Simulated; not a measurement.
Level of theory: DFT PBE, scalar-relativistic, plane waves, PAW. All cells share a 420 eV cutoff and Γ-centred k meshes spaced at most about 0.3 Å⁻¹ (about 0.25 or finer for metals, 2π included). Collinear spin in cells that started with moments and kept them past the coarse steps, no spin elsewhere.

All energies are static (0 K, no zero-point motion).

Two forms of VAs₂ were relaxed alike.

A. (site moments V 0.4 μB)

```xyz
3
Lattice="3.1297 0.0000 0.0000 0.0000 3.1297 0.0000 0.0000 0.0000 5.3606" Properties=species:S:1:pos:R:3 pbc="T T T"
V     0.0000    0.0000    0.0000
As    1.5649    1.5649    1.3951
As    1.5649    1.5649    3.9655
```

B. (site moments V 1.1 μB)

```xyz
3
Lattice="4.6869 0.0000 0.0000 -2.3435 4.0590 0.0000 0.0000 0.0000 2.6553" Properties=species:S:1:pos:R:3 pbc="T T T"
V     0.0000    0.0000    0.0000
As    0.0000    2.7060    1.3277
As    2.3435    1.3530    1.3277
```

Question: Which form is favoured at zero pressure, and by what margin per atom?

Answer: A is lower, by 0.54 eV/atom. A has space group P4/mmm (No. 123), 17.5 Å³/atom and no gap on its mesh; B has space group P6/mmm (No. 191), 16.8 Å³/atom and no gap. Counting As atoms around V (those within 1.25 times the shortest such distance or 1.15 times the sum of covalent radii), A has V 8 and B has V 12. A holds As–As pairs (shortest 2.57 Å); in B the shortest As–As distance is 2.66 Å, near bonding range too. The lower one is the more open, so pressure narrows the difference. In A, around V lie 8 As at 2.62 Å and 4 V at 3.13 Å; around As lie 1 As at 2.57 Å, 4 V at 2.62 Å, 1 As at 2.79 Å and 4 As at 3.13 Å. In B, around V lie 2 V at 2.66 Å and 12 As at 3.01 Å; around As lie 5 As at 2.66–2.71 Å and 6 V at 3.01 Å. Both come from invented guesses.

Another magnetic order may lie lower. Cells relaxed within their symmetry can be saddle points.

Of two of the runs behind this (PBE cell relaxation; inputs of 3 atoms), the shorter took 2.8 min of wall time and the longer 3.1 min, on one thread of Arm Neoverse V1. Launch command: `dft run input.yaml --threads 1 --pin off --max-ram 2560MiB --backend cpu --events-out ev --progress --plain --runs-dir out`. The hosts were shared with other jobs. The program was a development build.
